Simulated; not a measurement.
Theory: DFT PBE, scalar-relativistic, plane waves, PAW. All cells share a 420 eV cutoff and Γ-centred k meshes spaced at most about 0.3 Å⁻¹ (about 0.25 or finer for metals, 2π included). No spin polarisation.

These are static total energies at zero pressure.

Compare these two cells of Nb5N, each relaxed at this level.

A.

```
Nb N
1.0
    -3.27010    3.27010    2.27774
     3.27010   -3.27010    2.27774
     3.27010    3.27010   -2.27774
Nb N
5 1
Direct
  0.00000 0.00000 0.00000
  0.19551 0.61149 0.80700
  0.38851 0.19551 0.58402
  0.80449 0.38851 0.19299
  0.61149 0.80449 0.41598
  0.50000 0.50000 0.00000
```

B.

```
Nb N
1.0
    -1.62086    1.62086    9.12401
     1.62086   -1.62086    9.12401
     1.62086    1.62086   -9.12401
Nb N
5 1
Direct
  0.88678 0.88678 0.00000
  0.11322 0.11322 0.00000
  0.50000 0.50000 0.00000
  0.29549 0.29549 0.00000
  0.70451 0.70451 0.00000
  0.00000 0.00000 0.00000
```

Task: Which would you expect to be lower, and how large is the difference?

Result: B is lower, by 87 meV/atom. A has space group I4/m (No. 87), 16.2 Å³/atom and no gap on its mesh; B has space group I4/mmm (No. 139), 16.0 Å³/atom and no gap. Counting Nb atoms around N (those within 1.25 times the shortest such distance or 1.15 times the sum of covalent radii, 1.27 where that leaves under three; a plus sign parts nearer from farther groups), A has N 6 and B has N 2+4. In A, Nb on a site of symmetry 4/m has 2 N at 2.28 Å, 4 Nb at 2.84 Å and 8 Nb at 3.11 Å; Nb on a site of symmetry m is surrounded by 1 N at 2.12 Å and 12 Nb at 2.84–3.11 Å; N has 4 Nb at 2.12 Å and 2 Nb at 2.28 Å. In B, Nb on a site of symmetry 4mm is surrounded by 1 N at 2.07 Å, 4 Nb at 2.83 Å and 9 Nb at 3.09–3.33 Å; Nb on a site of symmetry 4/mmm is surrounded by 4 N at 2.29 Å, 12 Nb at 3.09–3.24 Å and 2 Nb at 3.73 Å; N has 2 Nb at 2.07 Å and 4 Nb at 2.29 Å; 1 more site not described. Both come from invented guesses.

Cells relaxed within their symmetry can be saddle points.
